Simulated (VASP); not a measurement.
## AlAs (zincblende): a PBE single-point calculation in VASP

INCAR

```
GGA = PE
LREAL = .FALSE.
LWAVE = .FALSE.
LCHARG = .FALSE.
EDIFF = 1E-7
ENCUT = 520
ISMEAR = -1
NBANDS = 11
SIGMA = 0.02
ISIF = 2
NSW = 0
NELM = 120
PREC = Accurate
IBRION = -1
LASPH = .TRUE.
```

KPOINTS

```
KPOINTS created by Atomic Simulation Environment
0
Gamma
8 8 8
0 0 0
```

KPOINTS_OPT

```
special points
7
Reciprocal
0.0000000000 0.0000000000 0.0000000000 1
-0.5000000000 -0.5000000000 0.0000000000 1
-0.3750000000 -0.3750000000 0.2500000000 1
-0.3750000000 0.0000000000 0.3750000000 1
0.0000000000 0.0000000000 0.5000000000 1
-0.5000000000 -0.2500000000 0.2500000000 1
0.0000000000 0.5000000000 0.5000000000 1
```

POSCAR

```
Al As
 1.0000000000000000
     0.0000000000000000    2.8389246376776147    2.8389246376776147
     2.8389246376776147    0.0000000000000000    2.8389246376776147
     2.8389246376776147    2.8389246376776147    0.0000000000000000
 Al  As
   1   1
Cartesian
  0.0000000000000000  0.0000000000000000 -0.0000000000000000
  1.4194623188388074  1.4194623188388074  1.4194623188388074
```

VASP ran with the recommended PBE PAW datasets (8 valence electrons in the cell).

Command

```
mpirun -np 1 vasp_std
```

OSZICAR

```
N       E                     dE             d eps       ncg     rms          rms(c)
DAV:   1     0.143865501153E+02    0.14387E+02   -0.30013E+03   638   0.546E+02
DAV:   2    -0.860284438173E+01   -0.22989E+02   -0.21704E+02   829   0.879E+01
DAV:   3    -0.959242051044E+01   -0.98958E+00   -0.98796E+00   797   0.182E+01
DAV:   4    -0.960020008644E+01   -0.77796E-02   -0.77790E-02   733   0.198E+00
DAV:   5    -0.960035543254E+01   -0.15535E-03   -0.15535E-03   807   0.266E-01    0.320E+00
DAV:   6    -0.941145547156E+01    0.18890E+00   -0.33593E-01   701   0.209E+00    0.185E+00
DAV:   7    -0.937877063773E+01    0.32685E-01   -0.16634E-01   719   0.160E+00    0.678E-01
DAV:   8    -0.937935809207E+01   -0.58745E-03   -0.11126E-02   704   0.493E-01    0.108E-01
DAV:   9    -0.937947162833E+01   -0.11354E-03   -0.40425E-04   755   0.115E-01    0.608E-02
DAV:  10    -0.937960500531E+01   -0.13338E-03   -0.17825E-04   711   0.713E-02    0.697E-03
DAV:  11    -0.937960879842E+01   -0.37931E-05   -0.20253E-05   757   0.193E-02    0.571E-03
DAV:  12    -0.937960872236E+01    0.76057E-07   -0.20770E-06   736   0.694E-03    0.171E-03
DAV:  13    -0.937960891257E+01   -0.19021E-06   -0.17430E-07   743   0.222E-03    0.148E-03
DAV:  14    -0.937960890215E+01    0.10415E-07   -0.32558E-08   419   0.782E-04
   1 F= -.93796089E+01 E0= -.93796089E+01  d E =-.907394E-11
       N       E                     dE             ncg
DAV:   1     0.336374917337E+03   -0.16855E+04      154
DAV:   2     0.185800301315E+03   -0.15057E+03      205
DAV:   3     0.180288545239E+03   -0.55118E+01      225
DAV:   4     0.180258914044E+03   -0.29631E-01      181
DAV:   5     0.180258374330E+03   -0.53971E-03      195
DAV:   6     0.180258358660E+03   -0.15670E-04      202
DAV:   7     0.180258358130E+03   -0.53080E-06      195
DAV:   8     0.180258358112E+03   -0.17598E-07      180
```

From OUTCAR

```
k-points           NKPTS =     29   k-points in BZ     NKDIM =     29   number of bands    NBANDS=     11

   NELECT =       8.0000    total number of electrons

   dimension x,y,z NGX =    30 NGY =   30 NGZ =   30
   dimension x,y,z NGXF=    60 NGYF=   60 NGZF=   60

  energy-cutoff  :      520.00
  volume of cell :       45.76
      direct lattice vectors                 reciprocal lattice vectors
     0.000000000  2.838924638  2.838924638    -0.176123027  0.176123027  0.176123027
     2.838924638  0.000000000  2.838924638     0.176123027 -0.176123027  0.176123027
     2.838924638  2.838924638  0.000000000     0.176123027  0.176123027 -0.176123027

 k-points in reciprocal lattice and weights: KPOINTS created by Atomic Simulation Env
   0.00000000  0.00000000  0.00000000       0.002
   0.12500000  0.00000000  0.00000000       0.016
   0.25000000  0.00000000  0.00000000       0.016
   0.37500000  0.00000000  0.00000000       0.016
   0.50000000  0.00000000  0.00000000       0.008
   0.12500000  0.12500000  0.00000000       0.012
   0.25000000  0.12500000  0.00000000       0.047
   0.37500000  0.12500000  0.00000000       0.047
   ...

 E-fermi :   4.2155

 k-point     1 :       0.0000    0.0000    0.0000
  band No.  band energies     occupation
      1      -8.0014      2.00000
      2       3.8131      2.00000
      3       3.8131      2.00000
      4       3.8131      2.00000
      5       5.8026      0.00000
      6       8.0848      0.00000
      7       8.0848      0.00000
      8       8.0848      0.00000
      9      12.6354      0.00000
     10      12.8068      0.00000
     11      12.8068      0.00000

 k-point     2 :       0.1250    0.0000    0.0000
  band No.  band energies     occupation
      1      -7.8502      2.00000
      2       2.3881      2.00000
      3       3.6533      2.00000
      4       3.6533      2.00000
      5       6.5585      0.00000
      6       8.3647      0.00000
      7       8.3647      0.00000
      8       8.4807      0.00000
      9      12.2095      0.00000
     10      12.2095      0.00000
     11      13.3557      0.00000

 k-point     3 :       0.2500    0.0000    0.0000
  band No.  band energies     occupation
      1      -7.4310      2.00000
      2       0.4437      2.00000
      3       3.3378      2.00000
      4       3.3378      2.00000
      5       6.3929      0.00000
      6       8.7074      0.00000
      7       8.7074      0.00000
      8      10.2148      0.00000
      9      12.1049      0.00000
     10      12.1049      0.00000
     11      13.1839      0.00000

 k-point     4 :       0.3750    0.0000    0.0000
  band No.  band energies     occupation
      1      -6.8896      2.00000
      2      -1.0905      2.00000
      3       3.0857      2.00000
      4       3.0857      2.00000
      5       6.0518      0.00000
      6       8.6000      0.00000
      7       8.6000      0.00000
      8      11.4985      0.00000
      9      13.3896      0.00000
     10      13.3896      0.00000
     11      13.4967      0.00000

 k-point     5 :       0.5000    0.0000    0.0000
  band No.  band energies     occupation
      1      -6.6012      2.00000
      2      -1.7190      2.00000
      3       2.9940      2.00000
      4       2.9940      2.00000
      5       5.9228      0.00000
      6       8.4864      0.00000
      7       8.4864      0.00000
      8      11.5467      0.00000
      9      14.9339      0.00000
     10      15.3325      0.00000
     11      15.3325      0.00000

 k-point     6 :       0.1250    0.1250    0.0000
  band No.  band energies     occupation
      1      -7.7994      2.00000
      2       2.4299      2.00000
      3       3.3193      2.00000
      4       3.3193      2.00000
      5       7.2199      0.00000
      6       7.4482      0.00000
      7       8.8863      0.00000
      8       8.8864      0.00000
      9      11.1854      0.00000
     10      13.0793      0.00000
     11      13.7261      0.00000

 k-point     7 :       0.2500    0.1250    0.0000
  band No.  band energies     occupation
      1      -7.4672      2.00000
      2       0.9432      2.00000
      3       2.9373      2.00000
      4       2.9730      2.00000
      5       7.1391      0.00000
      6       7.9171      0.00000
      7       9.4417      0.00000
      8       9.4948      0.00000
      9      11.3321      0.00000
     10      13.1247      0.00000
     11      14.4398      0.00000

 k-point     8 :       0.3750    0.1250    0.0000
  band No.  band energies     occupation
      1      -6.9526      2.00000
      2      -0.6142      2.00000
      3       2.5017      2.00000
      4       2.7166      2.00000
      5       6.8494      0.00000
      6       8.3434      0.00000
      7       9.4581      0.00000
      8      10.0098      0.00000
      9      12.9244      0.00000
     10      14.1219      0.00000
     11      14.2430      0.00000

 k-point     9 :       0.5000    0.1250    0.0000
  band No.  band energies     occupation
      1      -6.5410      2.00000
      2      -1.5372      2.00000
      3       2.1261      2.00000
      4       2.7269      2.00000
      5       6.7092      0.00000
      6       8.2748      0.00000
      7       9.1234      0.00000
      8      11.6004      0.00000
      9      13.2511      0.00000
     10      15.1972      0.00000
     11      15.3920      0.00000

 k-point    10 :      -0.3750    0.1250    0.0000
  band No.  band energies     occupation
      1      -6.6413      2.00000
      2      -1.3278      2.00000
      3       1.9877      2.00000
      4       2.9571      2.00000
      5       6.8095      0.00000
      6       8.4218      0.00000
      7       8.9349      0.00000
      8      11.7251      0.00000
      9      12.9302      0.00000
     10      13.6748      0.00000
     11      15.2298      0.00000

 k-point    11 :      -0.2500    0.1250    0.0000
  band No.  band energies     occupation
      1      -7.1362      2.00000
      2      -0.1352      2.00000
      3       2.1616      2.00000
      4       3.3264      2.00000
      5       7.1035      0.00000
      6       8.7040      0.00000
      7       8.8379      0.00000
      8      10.2319      0.00000
      9      11.4168      0.00000
     10      13.5908      0.00000
     11      14.6961      0.00000

 k-point    12 :      -0.1250    0.1250    0.0000
  band No.  band energies     occupation
      1      -7.6082      2.00000
      2       1.3715      2.00000
      3       2.7673      2.00000
      4       3.6491      2.00000
      5       7.2111      0.00000
      6       8.2459      0.00000
      7       8.4773      0.00000
      8       9.5188      0.00000
      9      11.2918      0.00000
     10      12.5141      0.00000
     11      14.3957      0.00000

 k-point    13 :       0.2500    0.2500    0.0000
  band No.  band energies     occupation
      1      -7.2340      2.00000
      2       0.6079      2.00000
      3       2.4832      2.00000
      4       2.4832      2.00000
      5       6.3934      0.00000
      6       7.5675      0.00000
      7      10.6097      0.00000
      8      10.6097      0.00000
      9      11.2072      0.00000
     10      13.8956      0.00000
     11      15.9975      0.00000

 k-point    14 :       0.3750    0.2500    0.0000
  band No.  band energies     occupation
      1      -6.7998      2.00000
      2      -0.4009      2.00000
      3       1.8697      2.00000
      4       2.2142      2.00000
      5       6.3301      0.00000
      6       7.5674      0.00000
      7      10.4213      0.00000
      8      11.0562      0.00000
      9      13.3788      0.00000
     10      14.8002      0.00000
     11      16.1576      0.00000

 k-point    15 :       0.5000    0.2500    0.0000
  band No.  band energies     occupation
      1      -6.3733      2.00000
      2      -1.2061      2.00000
      3       1.1088      2.00000
      4       2.2125      2.00000
      5       6.3732      0.00000
      6       8.9577      0.00000
      7      10.1549      0.00000
      8      10.7226      0.00000
      9      14.0911      0.00000
     10      15.2159      0.00000
     11      16.6650      0.00000

 k-point    16 :      -0.3750    0.2500    0.0000
  band No.  band energies     occupation
      1      -6.3121      2.00000
      2      -1.2826      2.00000
      3       0.6969      2.00000
      4       2.4757      2.00000
      5       6.6607      0.00000
      6       9.6649      0.00000
      7      10.2937      0.00000
      8      11.2969      0.00000
      9      12.3563      0.00000
     10      12.8715      0.00000
     11      16.4124      0.00000

 ...

  Total        0.5914886      0.5914886      0.5914886      0.0000000      0.0000000     -0.0000000
  in kB       20.7092966     20.7092966     20.7092966      0.0000000      0.0000000     -0.0000000
  external PRESSURE =      20.7092966 kB  Pullay stress =       0.0000000 kB

 POSITION                                       TOTAL-FORCE (eV/Angst)
 -----------------------------------------------------------------------------------
      0.00000      0.00000      0.00000         0.000000     -0.000000     -0.000000
      1.41946      1.41946      1.41946        -0.000000      0.000000      0.000000
 -----------------------------------------------------------------------------------
    total drift:                               -0.000000     -0.000000     -0.000000

  FREE ENERGIE OF THE ION-ELECTRON SYSTEM (eV)
  ---------------------------------------------------
  free  energy   TOTEN  =        -9.3796089022 eV

  energy  without entropy=       -9.3796089021  energy(sigma->0) =       -9.37960890
```

| Item | Value |
| --- | --- |
| gap between bands v and c | 1.45 eV |
| least direct gap | 1.99 eV |
| pressure | 2.1 GPa |

Band v is the last that the valence electrons fill when counted band by band, and c is the next.

The run took about 14 s on one core of a shared host (Intel Xeon Platinum 8488C) and held 0.18 GiB at most.
